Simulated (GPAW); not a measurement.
Crystal: InPd.

```
In Pd
1.0
     0.00000    2.74607    2.74607
     2.74607    0.00000    2.74607
     2.74607    2.74607    0.00000
In Pd
1 1
Direct
  0.00000 0.00000 0.00000
  0.50000 0.50000 0.50000
```

The cell was built by a generator and needn't be a form met in nature.

* Program: GPAW 26.7.0
* Task: relaxation of cell and atoms
* Functional: BLYP
* Potentials or basis: PAW data sets generated in the run's folder for this functional
* Cutoff: 600 eV
* Basis: pw
* k mesh: 8 × 8 × 8
* Occupations: fermi-dirac, width 0.05 eV
* Spin: no spin polarisation

At the start: pressure 5.4 GPa; volume 20.71 Å³/atom.

Question: How do energy, volume and symmetry change on relaxing?

Answer: Over 4 steps the energy falls by 22.8 meV/atom and the volume is 22.17 Å³/atom (+7.1 %); space group Fm-3m (No. 225, to 0.05 Å).

Step by step:
| step | energy change (eV) | largest force (eV/Å) | pressure (GPa) | volume (Å³) |
| --- | --- | --- | --- | --- |
| 1 | 0.0000 | 0.0000 | 5.38 | 41.42 |
| 2 | -0.0181 | 0.0000 | 4.03 | 42.04 |
| 3 | -0.0452 | 0.0000 | 0.44 | 44.08 |
| 4 | -0.0457 | 0.0000 | 0.04 | 44.35 |

Final structure:
```xyz
2
Lattice="0.0000 2.8094 2.8094 2.8094 0.0000 2.8094 2.8094 2.8094 0.0000" Properties=species:S:1:pos:R:3 pbc="T T T"
In    0.0000    0.0000    0.0000
Pd    2.8094    2.8094    2.8094
```

Caveat: the real-space grid changes only in steps as the cell moves.

Time and hardware: the BLYP cell relaxation behind this (2 atoms in its input) took 1.7 min of wall time on one thread of Intel Xeon Platinum 8259CL (Skylake/Cascade Lake). The host was shared, so the time is rough.
